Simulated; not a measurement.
**LaIr2Si2 (ThCr2Si2 type): response to moved atoms and strain**

How does LaIr2Si2 (ThCr2Si2 type) push back when it is distorted? Each run changes the relaxed cell in one way.

Program: an electronic-structure code. Level of theory: DFT PBE with spin–orbit coupling, plane waves, PAW. These are calculated values, not measurements.

2 further runs of the same task are left out: 1 that didn't finish, 1 set aside as unsound or not needed.

### Step 1. The starting structure

Symmetry: I4/mmm, No. 139, tetragonal system. The conventional cell has a = 4.141 Å, b = 4.141 Å, c = 10.353 Å, α = 90.00°, β = 90.00°, γ = 90.00°. La (site symmetry 4/mmm) has 8 Si at 3.21 Å and 8 Ir at 3.31 Å as nearest neighbours. Ir (site symmetry -4m2) has 4 Si at 2.43 Å as nearest neighbours. Around Si (site symmetry 4mm) lie 4 Ir at 2.43 Å and 1 Si at 2.63 Å and 4 La at 3.21 Å.

Structure file:

```cif
data_structure
_symmetry_space_group_name_H-M 'P 1'
_symmetry_Int_Tables_number 1
_cell_length_a 5.9476
_cell_length_b 5.9476
_cell_length_c 5.9476
_cell_angle_alpha 139.252
_cell_angle_beta 139.252
_cell_angle_gamma 58.991
_cell_volume 88.78
loop_
_atom_site_label
_atom_site_type_symbol
_atom_site_fract_x
_atom_site_fract_y
_atom_site_fract_z
_atom_site_occupancy
La1 La 0.00000 0.00000 0.00000 1
Ir1 Ir 0.75000 0.25000 0.50000 1
Ir2 Ir 0.25000 0.75000 0.50000 1
Si1 Si 0.37286 0.37286 0.00000 1
Si2 Si 0.62714 0.62714 0.00000 1
```

This cell comes from an earlier session at PBE with spin–orbit coupling: 17.756 Å³/atom at -0.02 GPa, on a 10×10×10 mesh.

The changes: atom 5 (Si) moved 0.12 Å along z; strain e5 = -0.02, atoms carried along.

### Step 2. Atom 5 (Si) moved 0.12 Å along z

Input file input.yaml:

```yaml
crystal:
  lattice:
    - [-2.0706426339, 2.0706426339, 5.1767169676]
    - [2.0706426339, -2.0706426339, 5.1767169676]
    - [2.0706426339, 2.0706426339, -5.1767169676]
  atoms:
    - { symbol: La, position: [0.0, 0.0, 0.0] }
    - { symbol: Ir, position: [0.75, 0.25, 0.5] }
    - { symbol: Ir, position: [0.25, 0.75, 0.5] }
    - { symbol: Si, position: [0.3728592123, 0.3728592123, 0.0] }
    - { symbol: Si, position: [0.6387311451, 0.6387311451, 0.0] }
basis:
  ecutwfc: 420
  ecutrho_ratio: 4
kpoints:
  mp_grid: { grid: [10, 10, 10] }
hamiltonian:
  xc: pbe
scf:
  occupations: { method: gaussian, width: 0.05 }
output:
  forces: true
  stress: true
  eigenvalues: true
  populations: true
  hubbard: { sites: [{ species: La, l: f }] }
  write_density: true
  write_potential: true
  elf: true
  volumetric_format: npy
magnetization:
  noncollinear: true
  spin_orbit: true
```

On the command line:

```console
$ dft run input.yaml --threads 4 --pin off --max-ram 8192MiB --backend cpu --events-out ev --progress --plain --runs-dir out
```

Log (excerpt; [...] marks lines left out):

```text
Warning: RAYON_NUM_THREADS=4 ignored (pool sized by the plan → 4); use --threads N
La: projections on atomic orbitals take those of the free atom [Kr 4d10] 4f0 5s2 5p6 5d1 6s2, of charge +0.00 (hamiltonian.pseudopotentials.projection_atoms); the dataset's partial waves leave at most 8.5e-6 of an orbital's norm unspanned inside its sphere
[...]
Pseudopotentials: kind: paw_fr
Pseudopotential: La, paw_fr, valence charge 11, recommended cutoff 420 eV (normal), La.paw#standard-fr
Pseudopotential: Ir, paw_fr, valence charge 17, recommended cutoff 420 eV (normal), Ir.paw#standard-fr
Pseudopotential: Si, paw_fr, valence charge 4, recommended cutoff 420 eV (normal), Si.paw#standard-fr
Functional definition: PBE
[...]
non-collinear run that drives no moment, with spin-orbit: no starting moment large enough to seed its density (crystal.atoms[].spin), no starting occupations that ask for one, no magnetisation constraint and no magnetic field, so the semilocal B_xc is pinned to zero
Crystal: 5 atoms, lattice volume = 88.782 Å³
Basis set: ecut = 420 eV, 1693 PW (Γ), exchange–correlation on 80×80×80 points (8 copies of the dense FFT grid, shifted against one another)
Bands: 64, of which v1, the nominal top of the filled ones, is band 53 counted from 1 (52 counted from 0)
Symmetry: 8 space group operations + 8 with time reversal
Magnetic group: BNS 107.228 (UNI 888), of the structure as read, at distance tolerance 4.5e-5 Å
[...]
  site 1: m = (+0.0000, +0.0000, +0.0000) μB, |m| = 0.0000 μB  (R = 0.98 Å)
  site 2: m = (+0.0000, +0.0000, +0.0000) μB, |m| = 0.0000 μB  (R = 0.98 Å)
  site 3: m = (+0.0000, +0.0000, +0.0000) μB, |m| = 0.0000 μB  (R = 1.00 Å)
  site 4: m = (+0.0000, +0.0000, +0.0000) μB, |m| = 0.0000 μB  (R = 0.98 Å)
Free energy (F): -31466.394633 eV
[...]
E sigma→0 (E₀):  -31466.393102 eV
Entropy (-TS):   -0.003063 eV (-0.613 meV/atom)
Fermi energy:    16.248054 eV
[...]
--- Forces (eV/Å), atoms counted from 1 ---
  atom   1  La     0.00000000     0.00000000     0.19014884
  atom   2  Ir     0.00000000     0.00000000     0.47079172
  atom   3  Ir     0.00000000    -0.00000000     0.47079172
  atom   4  Si     0.00000000    -0.00000000     0.40870161
  atom   5  Si    -0.00000000     0.00000000    -1.54043519
[...]
--- Stress (GPa, compression-positive) ---
        1.810456       0.000000       0.000000
        0.000000       1.810456      -0.000000
        0.000000      -0.000000       3.743774
  P = ⅓ Tr σ = 2.4549 GPa (24.549 kbar)
--- Band table (eV; the first three rows and the last of 102) ---
[...]
--- Löwdin populations: 5 sites ---
  site symbol       q [e]
     0     La     10.9895
     1     Ir     16.6121
     2     Ir     16.6121
     3     Si      4.1563
     4     Si      4.1270
  spilling = 0.009491 (of n_electrons = 53.000000)
--- Occupation matrices: 1 shell (Löwdin-built; ε = 2.00e-2, provisional) ---
  La0 f_4F: site group C4v (4mm)
  La0 f_4F spinor Tr n = 0.2302  λ = 0.009 0.009 0.010 0.010 0.011 0.011 0.013 0.013 0.023 0.023 0.024 0.024 0.025 0.025  [14× z3 0.14 E3/2(0.57)]
  Tr n, λ and their labels are of the run-group-symmetrised matrices; stabiliser: 16 of 16 elements of G0×{1,Θ} (closed), max defect 1.3e-16 at τ = 4.2e-3
```

Run time: 54 s. Hardware: 4 threads of Intel Xeon Platinum 8488C (Sapphire Rapids), shared host; peak memory 1.6 GiB.

In short: volume 17.756 Å³/atom, pressure 2.45 GPa, metallic.

Forces on the atoms, as numbers:

```csv
atom,x (eV/Å),y (eV/Å),z (eV/Å)
La1,0.000,0.000,0.190
Ir2,0.000,0.000,0.471
Ir3,0.000,0.000,0.471
Si4,0.000,0.000,0.409
Si5,0.000,0.000,-1.540
```

The maps below are laid out on this run's own conventional cell (a, b, c = 4.141, 4.141, 10.353 Å).

Density in a lattice plane of the grid's cell (edges 4.14 and 10.35 Å, at 0.000 of the third edge), which holds La and Ir and Si.

Values in e/Å³, 12 rows by 6 columns:
```
1.17 0.57 0.15 0.15 0.15 0.56
0.10 0.16 0.57 1.65 0.57 0.16
0.25 0.36 3.69 8.98 3.69 0.36
0.12 0.49 0.71 1.65 0.71 0.49
0.32 0.33 0.18 0.14 0.18 0.33
0.32 0.21 0.10 0.07 0.10 0.21
0.25 0.35 0.19 0.15 0.19 0.35
0.19 0.48 0.70 1.65 0.70 0.48
0.21 0.33 3.69 8.98 3.69 0.33
0.10 0.15 0.57 1.65 0.57 0.15
1.17 0.56 0.15 0.14 0.15 0.57
1.36 1.56 0.20 0.07 0.20 1.56
```
Columns run along the first of these edges and rows up along the second, over one cell in 6 and 12 even steps from the bottom left corner. Atoms in the plane (fractional): La at (0.00, 0.00), Ir at (0.50, 0.75), Ir at (0.50, 0.25), Si at (0.00, 0.37), Si at (0.00, 0.64).

ELF in the same plane.

Values, 12 rows by 6 columns:
```
0.82 0.59 0.18 0.38 0.18 0.60
0.07 0.19 0.34 0.43 0.34 0.19
0.36 0.38 0.62 0.29 0.62 0.38
0.22 0.61 0.41 0.44 0.41 0.61
0.50 0.63 0.49 0.38 0.49 0.63
0.82 0.61 0.22 0.12 0.22 0.61
0.43 0.63 0.52 0.38 0.52 0.63
0.18 0.63 0.40 0.43 0.40 0.63
0.31 0.34 0.62 0.29 0.62 0.33
0.06 0.19 0.34 0.44 0.34 0.19
0.82 0.60 0.18 0.38 0.18 0.60
0.02 0.80 0.23 0.12 0.23 0.80
```
Columns run along the first of these edges and rows up along the second, over one cell in 6 and 12 even steps from the bottom left corner. Atoms in the plane (fractional): La at (0.00, 0.00), Ir at (0.50, 0.75), Ir at (0.50, 0.25), Si at (0.00, 0.37), Si at (0.00, 0.64).

Both are smooth fields of the valence electrons: close to the nuclei they are not physical.

Maxima of ELF outside the ion cores: 0.85 on the Si–Si line, 0.9 Å from Si; 0.70 on the Si–Ir line, 0.9 Å from Si; 0.70 beside Si, off the lines to its neighbours, 1.0 Å from Si.

### Step 3. Strain e5 = -0.02, atoms carried along

Input file input.yaml:

```yaml
crystal:
  lattice:
    - [-2.1224098036, 2.0706426339, 5.1974233939]
    - [2.0188754642, -2.0706426339, 5.1560105413]
    - [2.1224098036, 2.0706426339, -5.1974233939]
  atoms:
    - { symbol: La, position: [0.0, 0.0, 0.0] }
    - { symbol: Ir, position: [0.75, 0.25, 0.5] }
    - { symbol: Ir, position: [0.25, 0.75, 0.5] }
    - { symbol: Si, position: [0.3728592123, 0.3728592123, 0.0] }
    - { symbol: Si, position: [0.6271407877, 0.6271407877, 0.0] }
basis:
  ecutwfc: 420
  ecutrho_ratio: 4
kpoints:
  mp_grid: { grid: [10, 10, 10] }
hamiltonian:
  xc: pbe
scf:
  occupations: { method: gaussian, width: 0.05 }
output:
  forces: true
  stress: true
  eigenvalues: true
  populations: true
  hubbard: { sites: [{ species: La, l: f }] }
magnetization:
  noncollinear: true
  spin_orbit: true
```

On the command line:

```console
$ dft run input.yaml --threads 4 --pin off --max-ram 8192MiB --backend cpu --events-out ev --progress --plain --runs-dir out
```

Log (excerpt; [...] marks lines left out):

```text
Warning: RAYON_NUM_THREADS=4 ignored (pool sized by the plan → 4); use --threads N
[...]
La: projections on atomic orbitals take those of the free atom [Kr 4d10] 4f0 5s2 5p6 5d1 6s2, of charge +0.00 (hamiltonian.pseudopotentials.projection_atoms); the dataset's partial waves leave at most 8.5e-6 of an orbital's norm unspanned inside its sphere
[...]
[... 5 set-up lines as earlier in the session ...]
[...]
  atom   3  Ir    -0.14120189     0.00000000    -0.00698559
  atom   4  Si     0.11611726    -0.00000000     0.00796962
  atom   5  Si    -0.11611726     0.00000000    -0.00796962
[...]
--- Stress (GPa, compression-positive) ---
        0.105623      -0.000000       2.414451
       -0.000000       0.009469      -0.000000
        2.414451      -0.000000       0.046453
  P = ⅓ Tr σ = 0.0538 GPa (0.538 kbar)
--- Band table (eV; the first three rows and the last of 282) ---
[...]
--- Löwdin populations: 5 sites ---
  site symbol       q [e]
     0     La     10.9991
     1     Ir     16.6096
     2     Ir     16.6096
     3     Si      4.1422
     4     Si      4.1422
  spilling = 0.009380 (of n_electrons = 53.000000)
--- Occupation matrices: 1 shell (Löwdin-built; ε = 2.00e-2, provisional) ---
  La0 f_4F: site group C2h (2/m)
  La0 f_4F spinor Tr n = 0.2313  λ = 0.010 0.010 0.011 0.011 0.012 0.012 0.013 0.013 0.023 0.023 0.023 0.023 0.024 0.024  [14× z3 0.14 E1/2u(1.00)]
  Tr n, λ and their labels are of the run-group-symmetrised matrices; stabiliser: 8 of 8 elements of G0×{1,Θ} (closed), max defect 1.1e-16 at τ = 4.2e-3
```

Run time: 85 s. Hardware: 4 threads of Intel Xeon Platinum 8488C (Sapphire Rapids), shared host; peak memory 2.4 GiB.

Result: volume 17.755 Å³/atom, pressure 0.05 GPa, a metal on this mesh.

Forces on the atoms, as numbers:

```csv
atom,x (eV/Å),y (eV/Å),z (eV/Å)
Ir2,0.141,0.000,0.007
Ir3,-0.141,0.000,-0.007
Si4,0.116,0.000,0.008
Si5,-0.116,0.000,-0.008
```

### Step 4. Results

| change | change of free energy (meV/atom) | largest force (eV/Å) | largest change of stress (GPa) |
| --- | --- | --- | --- |
| atom 5 (Si) moved 0.12 Å along z | 18.28 | 1.540 | 3.77 |
| strain e5 = -0.02, atoms carried along | 2.68 | 0.141 | 2.41 |

Moving atom 5 by 0.12 Å meets a restoring force of 1.541 eV/Å along the move, a force constant of about 12.8 eV/Å². The strain e5 = -0.02 changes that stress component by +2.41 GPa (compression positive), a ratio of 121 GPa; that is a secant over a finite strain with the atoms carried along, not the elastic constant. No change lowers the energy by more than 0.5 meV/atom; other distortions weren't tried.
